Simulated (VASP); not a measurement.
# KI: dipole of a molecule

KI, molecule in box, 2 atoms in the cell. HSE06; PAW potentials K_sv, I (PBE set).

Vacuum between images (Å): 15; Starting geometry: molecule relaxed first with PBE.

## Input

INCAR:
```
PREC     = Accurate       # precision mode
ENCUT    = 470            # plane-wave cutoff, eV
EDIFF    = 1E-6           # SCF threshold, eV
ISMEAR   = 0              # smearing method
SIGMA    = 0.01           # smearing width, eV
LREAL    = False          # projectors in reciprocal space
LASPH    = True           # aspherical terms in the spheres
ALGO     = All            # electronic algorithm
NELM     = 120            # most SCF steps
LWAVE    = False          # write WAVECAR
LCHARG   = False          # write CHGCAR
GGA      = PE             # functional
LHFCALC  = True           # exact exchange
HFSCREEN = 0.2            # screening, 1/A
ISYM     = 0            
PRECFOCK = Fast         
ISEARCH  = 1            
IDIPOL   = 4            
DIPOL    = 0.5 0.5 0.5  
LDIPOL   = True         
LVHAR    = True          
```

KPOINTS:
```
Automatic mesh
0
Gamma
  1 1 1
  0 0 0
```

POSCAR:
```
KI
1.0
   18.0500000000      0.0000000000      0.0000000000
    0.0000000000     18.0500000000      0.0000000000
    0.0000000000      0.0000000000     18.0500000000
K I
1 1
Direct
    0.5000000006      0.5000000066      0.4153890141
    0.4999999994      0.4999999934      0.5846109859
```

Commands:
```
cat potpaw_PBE.64/K_sv/POTCAR potpaw_PBE.64/I/POTCAR > POTCAR
mpirun -np 4 vasp_gam > vasp.out
```

## Result

- Dipole moment (D): 10.83
- HOMO under the vacuum level (eV): 5.18
- HOMO-LUMO gap (eV): 3.43

VASP 6.6.1 took 308 s on 4 cores (Intel Xeon Platinum 8488C (Sapphire Rapids)), a shared host.
